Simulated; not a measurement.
A crystal relaxed with r2SCAN in a PAW code has space group I-42d (No. 122) and a = 4.899 Å, c = 9.664 Å.

```json
{"atom": "Xx", "site": "4a", "x": "0.0000", "y": "0.5000", "z": "0.2500"}
{"atom": "B", "site": "8d", "x": "0.2993", "y": "0.7500", "z": "0.6250"}
{"atom": "Sb", "site": "4b", "x": "0.5000", "y": "0.0000", "z": "0.2500"}
```

The r2SCAN gap is indirect, 1.08 eV (Γ to Γ–M (0.33 of the way from Γ)), below the direct gap of 1.13 eV at Γ. The HSE06 gap is indirect, 1.54 eV (Γ to Γ–M (0.33 of the way from Γ)), below the direct gap of 1.60 eV at Γ. PBE gives an indirect gap of 0.93 eV, from Γ to Γ–M (0.30 of the way from Γ); the least direct gap is 0.99 eV at Γ. Meshes: r2SCAN 8×8×8, HSE06 4×4×4, PBE 8×8×8. r2SCAN's ε∞ is 10.5 along x and y, 10.2 along z.

Question: Which element is Xx?
A. Bi
B. N
C. P
D. As

Answer: C. Xx is P: B2SbP as one 8-atom ordering (I-42d) on the zincblende lattice. Around P lie 4 B at 1.98 Å; around B lie 2 P at 1.98 Å and 2 Sb at 2.26 Å; around Sb lie 4 B at 2.26 Å.

Simulation only: spin-unpolarised, and no claim that this is the phase found in nature.

No spin-orbit coupling is included; it can move band edges with weight on the heavy atoms by tenths of an eV.

Where an edge lies off the special points, it is a point of the mesh or the k point where a search put PBE's edge or least direct gap, reused for the other functionals, whose own edges may lie a little apart; PBE's own value is read along its path and can be a few hundredths of an eV high.

The meshes of the hybrids are coarse, so their gaps aren't converged to the digits shown.

Time and hardware: 7 timed runs behind this (inputs of 8 atoms) needed 11 s to 3.2 min of wall time each (median 43 s), on 4 threads of Arm Neoverse V2. Of these: PBE band structure, 11 s; r2SCAN single point, 13 s; r2SCAN relaxation, 23 s; PBE relaxation, 43 s; HSE06 single point, 87 s. Each time covers all that its run computed. The hosts were shared, so the times are rough. The program was a development build.
